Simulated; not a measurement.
RbLuS2 (NaFeO2-type structure)

Computed with an electronic-structure code (plane waves, PAW, 420 eV cutoff): PBE, scalar-relativistic, no spin polarisation, Γ-centred 10×10×10 mesh, 0.05 eV Gaussian smearing; PAW files: the program's generated set soft_2.

```
Rb Lu S
1.0
     2.00064    1.15507    7.66234
    -2.00064    1.15507    7.66234
     0.00000   -2.31013    7.66234
Rb Lu S
1 1 2
Direct
  0.50000 0.50000 0.50000
  0.00000 0.00000 0.00000
  0.27033 0.27033 0.27033
  0.72967 0.72967 0.72967
```

The start was a prototype's sites filled with these elements; the Crystallography Open Database holds the compound in this structure.

The run above is the reference. The same cell was run again with other input settings; several of them aren't fit for production, so the rows show the settings' effect and aren't properties of the material.

| keys changed | outcome | ΔE (meV/atom) | P (GPa) | gap on the mesh (eV) | cell moment (μB) | largest force component (eV/Å) | SCF iterations | rough core-seconds | new warnings |
| --- | --- | --- | --- | --- | --- | --- | --- | --- | --- |
| none (reference) | converged | 0.0 | 0.0 | 2.33 | – | 0.001 | – | – | – |
| kpoints.mp_grid.grid: [10, 10, 10] → [7, 7, 7]; basis.ecutwfc: 420 → "29.4 Ry" | converged | 0.4 | 0.0 | 2.38 | – | 0.001 | 7 | 5 | cutoff below recommended |
| scf.mixing.preconditioner: "kerker_dos"; hamiltonian.xc: "pbe" → "lda" | converged | – | -4.4 | 2.10 | – | 0.237 | 7 | 12 | – |
| scf.convergence.dr2_threshold: 1e-06; basis.ecutwfc: 420 → "18.4 Ry" | converged | 233.5 | 0.3 | 2.35 | – | 0.043 | 6 | 6 | cutoff below recommended; force scf threshold loose; stress scf threshold loose |
| hamiltonian.dispersion: "d3bj"; scf.occupations.width: 0.05 → 0.2; scf.occupations.method: "gaussian" → "methfessel_paxton" | converged | – | -1.8 | 2.33 | – | 0.032 | 7 | 18 | – |
| scf.initial_density.chi_scale: 0.0; scf.mixing.preconditioner: "resta" | converged | 0.0 | 0.0 | 2.33 | – | 0.001 | 10 | 15 | – |
| scf.initial_density.chi_scale: 0.1; accuracy: "high"; scf.occupations.width: 0.05 → null; scf.occupations.method: "gaussian" → "tetrahedron_uncorrected" | converged | 0.0 | 0.0 | 2.33 | – | 0.001 | 13 | 23 | band table not solved further |

These changes also left energy (to 0.1 meV/atom), pressure, gap, moment and forces as in the reference: scf.eigensolver.kind: "davidson"; accuracy: "low".

ΔE is the energy with the smearing extrapolated to zero. It is left out where the change alters the Hamiltonian or the spin treatment. The varied runs start from atomic densities (corrected by the program's trained start where that serves), with the default search for lower states unless a row changes it.

**Question.** What happens with these changes: scf.occupations.width: 0.05 → 0.1; kpoints.mp_grid.grid: [10, 10, 10] → [7, 7, 7]?

**Answer.** outcome converged, ΔE (meV/atom) 0.1, P (GPa) 0.0, gap on the mesh (eV) 2.38, largest force component (eV/Å) 0.001, SCF iterations 7, rough core-seconds 5.

**Question.** What happens with these changes: basis.ecutwfc: 420 → "400 eV"; crystal.symmetry: {"detect": false}?

**Answer.** outcome converged, ΔE (meV/atom) 0.3, P (GPa) 0.0, gap on the mesh (eV) 2.33, largest force component (eV/Å) 0.001, SCF iterations 7, rough core-seconds 90, new warnings cutoff below recommended.

The pair part of a dispersion correction pulls inward (a three-body part mostly pushes out), and in metals and ionic crystals with large ions it often overbinds.

Of the reference: Semilocal functionals underestimate band gaps, commonly by a third or more. Scalar-relativistic only: spin–orbit splittings of the heavy atoms' levels are missing.

Hardware used for the timed runs behind this: 2 threads of Intel Xeon Platinum 8375C (Ice Lake). The hosts were shared, and the program was a development build.
